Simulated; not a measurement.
Method: DFT PBE, scalar-relativistic, plane waves, PAW. All cells share a 420 eV cutoff and Γ-centred k meshes spaced about 0.3 Å⁻¹ or finer (0.25 for metals, 2π included). No spin polarisation in the final relaxations.

All energies are static (0 K, no zero-point motion). All come from trial cells, and lower structures may exist.

Task: Order these relaxed structures of Cd2SO by energy, lowest first, with the energy over the lowest of them.
A.

```
Cd S O
1.0
    -2.76587    2.76587    5.46843
     2.76587   -2.76587    5.46843
     2.76587    2.76587   -5.46843
Cd S O
4 2 2
Direct
  0.57532 0.62500 0.45032
  0.87500 0.42468 0.04968
  0.37500 0.82532 0.95032
  0.17468 0.12500 0.54968
  0.75000 0.25000 0.50000
  0.00000 0.00000 0.00000
  0.50000 0.50000 0.00000
  0.25000 0.75000 0.50000
```

B.

```
Cd S O
1.0
     3.90488    0.00000    0.00000
    -1.95244    3.38172    0.00000
     0.00000    0.00000    6.41275
Cd S O
2 1 1
Direct
  0.66667 0.33333 0.53028
  0.00000 0.00000 0.96495
  0.66667 0.33333 0.13201
  0.00000 0.00000 0.62076
```

C.

```
Cd S O
1.0
     3.93028    0.00000    0.00000
     0.00000    3.93028    0.00000
     0.00000    0.00000    5.43610
Cd S O
2 1 1
Direct
  0.50000 0.00000 0.70754
  0.00000 0.50000 0.29246
  0.00000 0.00000 0.00000
  0.50000 0.50000 0.50000
```

D.

```
Cd S O
1.0
     6.79581    0.00000    0.00000
     0.00000    7.79686    0.00000
     0.00000    0.00000    6.31530
Cd S O
8 4 4
Direct
  0.94489 0.89511 0.85183
  0.89010 0.35339 0.90611
  0.44489 0.60489 0.85183
  0.39010 0.14661 0.90611
  0.05511 0.10489 0.35183
  0.10990 0.64661 0.40611
  0.55511 0.39511 0.35183
  0.60990 0.85339 0.40611
  0.90394 0.38006 0.49984
  0.40394 0.11994 0.49984
  0.59606 0.88006 0.99984
  0.09606 0.61994 0.99984
  0.07416 0.12804 0.00021
  0.57416 0.37196 0.00021
  0.92584 0.87196 0.50021
  0.42584 0.62804 0.50021
```

Result: D (0 meV/atom), A (14 meV/atom), C (44 meV/atom), B (69 meV/atom). Forms: D S and O ordered on wurtzite sites, Pna2_1; A S and O ordered on zinc blende sites, I-42d; C S and O ordered on zinc blende sites, P-4m2; B S and O ordered on wurtzite sites, P3m1. Counting O or S atoms around Cd (for each partner element, those within 1.25 times its shortest distance or 1.15 times the sum of covalent radii, where it is the nearest in units of that sum or under 1.3): D has Cd 4; A has Cd 4; C has Cd 4; B has Cd 4.

With atoms moved at random, Pna2_1, I-42d and P-4m2 came back. Without a clear test, and held by symmetry: P3m1.

Some structure types and database cells were kept out of the candidates from the start, so a known form may be missing.

Time and hardware: 8 of the runs behind this (PBE cell relaxation; inputs of 4 to 16 atoms) needed 4.6 s to 5 min of wall time each (median 36 s), on one thread of AMD EPYC 9R45 (Zen 5). Launch command: `dft run input.yaml --threads 1 --pin off --max-ram 2560MiB --backend cpu --events-out ev --progress --plain --runs-dir out`. The hosts were shared with other jobs. The program was a development build.
